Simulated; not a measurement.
# AlGaN2: the band gap up the ladder of functionals

An exercise on one series of results from a longer session: the logs are not shown, and one member is left open.

Code: an electronic-structure code. PAW datasets, plane waves. Values at 0 K without nuclear motion; spin polarisation is off, and the phase may be a hypothetical one.

## The structure to begin with

The cell was relaxed beforehand with r2SCAN.

Space group Cm (No. 8), monoclinic; conventional cell a = 11.544 Å, b = 3.145 Å, c = 5.441 Å, β = 118.1°, 10.89 Å³ an atom. Around Al lie 4 N at 1.89–1.91 Å; around Al lie 4 N at 1.88–1.90 Å; around N lie 3 Al at 1.90–1.91 Å and 1 Ga at 1.95 Å; around N lie 2 Al at 1.89–1.90 Å and 2 Ga at 1.94 Å; around Ga lie 4 N at 1.94 Å.

The structure in full:

```cif
data_structure
_symmetry_space_group_name_H-M 'P 1'
_symmetry_Int_Tables_number 1
_cell_length_a 5.9823
_cell_length_b 5.9823
_cell_length_c 5.4413
_cell_angle_alpha 117.051
_cell_angle_beta 117.051
_cell_angle_gamma 30.478
_cell_volume 87.11
loop_
_atom_site_label
_atom_site_type_symbol
_atom_site_fract_x
_atom_site_fract_y
_atom_site_fract_z
_atom_site_occupancy
Al1 Al 0.00009 0.00009 0.33415 1
Al2 Al 0.25231 0.25231 0.91978 1
N1 N 0.81266 0.81266 0.14027 1
N2 N 0.06556 0.06556 0.72507 1
Ga1 Ga 0.50164 0.50164 0.83368 1
Ga2 Ga 0.74939 0.74939 0.41589 1
N3 N 0.31071 0.31071 0.64979 1
N4 N 0.55764 0.55764 0.23137 1
```

The first run:

File input.yaml:

```yaml
crystal:
  lattice:
    - [5.7718776081, -1.5723950084, -0.0185741042]
    - [5.7718776081, 1.5723950084, -0.0185741042]
    - [-2.5493546464, 0.0, 4.8071352594]
  atoms:
    - { symbol: Al, position: [1.0000874944, 1.0000874944, 0.3341504905] }
    - { symbol: Al, position: [0.2523084774, 0.2523084774, 0.9197786499] }
    - { symbol: "N", position: [0.8126639212, 0.8126639212, 0.1402665588] }
    - { symbol: "N", position: [0.0655559665, 0.0655559665, 0.7250682799] }
    - { symbol: Ga, position: [0.5016387214, 0.5016387214, 0.8336763844] }
    - { symbol: Ga, position: [0.7493946454, 0.7493946454, 0.4158947592] }
    - { symbol: "N", position: [0.3107058119, 0.3107058119, 0.6497922072] }
    - { symbol: "N", position: [0.5576449617, 0.5576449617, 0.2313726702] }
kpoints:
  mp_grid: { grid: [8, 8, 6] }
  band_path:
    path:
      - [[0.0, 0.0, 0.0], [-0.273853139654, 0.273853139654, -8.661776891182e-18]]
      - [[0.273853139654, 0.726146860346, -6.167815104811e-17], [0.5, 0.5, -6.167815104811e-17], [0.0, 0.0, 0.0], [0.5, 0.5, -0.5], [0.2500000451601, 0.7499999548399, -0.5]]
      - [[-0.2500000451601, 0.2500000451601, -0.5], [-3.045268277239e-19, -1.337440540931e-19, -0.5], [0.0, 0.0, 0.0]]
      - [[6.996134636844e-17, 0.5, -0.5], [0.0, 0.0, 0.0], [8.066220878966e-17, 0.5, -3.083907552406e-17]]
    npoints: 10
hamiltonian:
  xc: pbe
scf:
  occupations: { method: fermi_dirac, width: 0.02 }
  n_extra_bands: 6
output:
  forces: true
  stress: true
  eigenvalues: true
```

Run with:

```console
> dft run input.yaml --threads 4 --pin off --max-ram 6451MiB --backend cpu --events-out ev --progress --plain --runs-dir out
```

Among the steps run: PBE band path; Single point with r2SCAN; Single point with HSE06; Single point with PBE+SOC; Single point with PBE0.

One table of the session follows, with a row left open; its other results are not shown here.

| level | gap (eV) |
| --- | --- |
| PBE | 2.97 |
| r2SCAN | 3.47 |
| HSE06 | ? |
| PBE+SOC | 2.97 |
| PBE0 | 4.98 |

Q: Estimate the row for HSE06 from the others.

The run gave: gap (eV): 4.28. In the column «gap (eV)» it lies between r2SCAN (3.47) and PBE0 (4.98).

Meshes: PBE 8×8×6, r2SCAN 8×8×6, HSE06 6×6×4, PBE+SOC 8×8×6, PBE0 6×6×4

In words: PBE+SOC gives the least gap, 2.97 eV, and PBE0 the largest, 4.98 eV. Against HSE06, PBE is short by 1.31 eV, at 69 % of it, and r2SCAN 81 %. PBE0 lies 0.70 eV above HSE06, which differs from it by screening the long-range exchange.

Limits of these values: Warnings in the runs' records: stress scf threshold loose, stress exchange threshold loose.

Timing: 5 timed runs behind this (inputs of 8 atoms) needed 13 s to 3.4 min of wall time each (median 78 s), on 4 threads of Arm Neoverse V1. Of these: PBE band structure, 13 s; r2SCAN single point, 20 s; PBE0 single point, 3.3 min; HSE06 single point, 3.4 min. Each time covers all that its run computed. The hosts were shared with other jobs. The program was a development build.
